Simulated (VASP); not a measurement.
The system is In2GaAs3.

```xyz
6
Lattice="4.3109 0.0000 0.0000 -2.1555 3.7334 0.0000 0.0000 0.0000 9.2826" Properties=species:S:1:pos:R:3 pbc="T T T"
In    0.0000    2.4889    2.2491
In    0.0000    2.4889    7.0335
Ga    0.0000    0.0000    0.0000
As    0.0000    0.0000    4.6413
As    2.1555    1.2445    0.0000
As    2.1555    1.2445    4.6413
```

The cell was built by a generator and needn't be a form met in nature.

| Property | Result |
| --- | --- |
| Program | VASP 6.6.1 |
| Task | relaxation of cell and atoms |
| Functional | PBE |
| Potentials or basis | VASP PAW PBE potentials, release 64 (In_d, Ga_d, As) |
| Cutoff | 520 eV |
| k mesh | 4 × 4 × 2 |
| Occupations | gaussian, width 0.15 eV |
| Spin | no spin polarisation |

At the start: pressure 3.8 GPa; volume 24.90 Å³/atom.

Task: How do energy, volume and symmetry change on relaxing?

Result: Over 15 steps the energy falls by 55.5 meV/atom and the volume is 24.85 Å³/atom (-0.2 %); space group P-6m2 (No. 187, to 0.05 Å).

The path:
| step | energy change (eV) | largest force (eV/Å) | pressure (GPa) | volume (Å³) |
| --- | --- | --- | --- | --- |
| 1 | 0.0000 | 0.0079 | 3.84 | 149.40 |
| 2 | -0.2219 | 0.0577 | -1.30 | 162.51 |
| 3 | -0.2265 | 0.0505 | -0.88 | 160.56 |
| 4 | -0.2263 | 0.0483 | -0.56 | 160.27 |
| 5 | -0.2472 | 0.0237 | -0.40 | 158.39 |
| 6 | -0.2805 | 0.1171 | 0.10 | 152.69 |
| 7 | -0.2822 | 0.1320 | 0.11 | 151.11 |
| 8 | -0.2763 | 0.2431 | 0.66 | 147.95 |
| 9 | -0.2816 | 0.2505 | 0.40 | 150.09 |
| 10 | -0.2914 | 0.1451 | -0.08 | 150.94 |
| 11 | -0.2929 | 0.1873 | -1.43 | 151.69 |
| 12 | -0.2929 | 0.2972 | -0.34 | 151.34 |
| 13 | -0.3027 | 0.1747 | -0.08 | 150.87 |
| 14 | -0.3142 | 0.1601 | -0.42 | 150.29 |
| 15 | -0.3327 | 0.0618 | 0.19 | 149.13 |

Final structure:
```xyz
6
Lattice="4.5465 0.0000 0.0000 -2.2733 3.9374 0.0000 0.0000 0.0000 8.3303" Properties=species:S:1:pos:R:3 pbc="T T T"
In    0.0000    2.6249    2.1679
In    0.0000    2.6249    6.1624
Ga    0.0000    0.0000    8.3303
As    0.0000    0.0000    4.1652
As    2.2733    1.3125    8.3303
As    2.2733    1.3125    4.1652
```

Caveat: the k mesh is coarse (spacing up to 0.42 Å⁻¹), so the values aren't converged; the relaxation stopped at a loose force limit of 0.08 eV/Å, so its end isn't a converged minimum.

Time and hardware: the PBE cell relaxation behind this (6 atoms in its input) took 4.1 min (wall time) on one MPI rank of Intel Xeon Platinum 8488C (Sapphire Rapids). Command: `mpirun -np 1 vasp_std > vasp.out`. The host was shared with other jobs.
